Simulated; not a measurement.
Theory: DFT PBE, scalar-relativistic, plane waves, PAW. Settings: cutoff 420 eV, Γ-centred meshes spaced at most about 0.3 Å⁻¹, and about 0.25 Å⁻¹ or finer for metals (2π included), Gaussian smearing. No spin polarisation.

Temperature and zero-point effects are left out.

Question: Which of these relaxed structures of Mg3Te is the lowest in energy?
A.

```
Mg Te
1.0
     4.99165    0.00000    0.00000
    -2.49583    4.32290    0.00000
     0.00000    0.00000   12.30861
Mg Te
6 2
Cartesian
  0.0000 2.8819 1.5653
  0.0000 2.8819 10.7433
  2.4958 1.4410 10.7433
  2.4958 1.4410 1.5653
  0.0000 0.0000 0.0000
  0.0000 0.0000 6.1543
  0.0000 0.0000 3.4564
  0.0000 0.0000 8.8522
```

B.

```
Mg Te
1.0
     5.80695    0.00000    0.00000
     0.00000    5.80695    0.00000
     0.00000    0.00000    5.80695
Mg Te
3 1
Direct
  0.50000 0.00000 0.00000
  0.00000 0.50000 0.00000
  0.00000 0.00000 0.50000
  0.00000 0.00000 0.00000
```

Answer: A. The other, B, lies 0.53 eV/atom higher. Forms: A P6/mmm; B anti-ReO3 type, Pm-3m. Counting Mg atoms around Te (those within 1.25 times the shortest such distance or 1.15 times the sum of covalent radii, 1.27 where that leaves under three; a plus sign parts nearer from farther groups): A has Te 1+7; B has Te 6. Both come from invented guesses. The lowest form computed isn't among them: it has Mg and Te ordered on fcc sites, space group P4/mmm (No. 123), 24.6 Å³/atom and lies 188 meV/atom below the best shown. Even the lowest of the cells shown lies +0.04 eV/atom against the elements.

Spin–orbit coupling, which can matter for Te, is left out. Cells relaxed within their symmetry can be saddle points. Some structure types and database cells were kept out of the candidates from the start, so a known form may be missing.
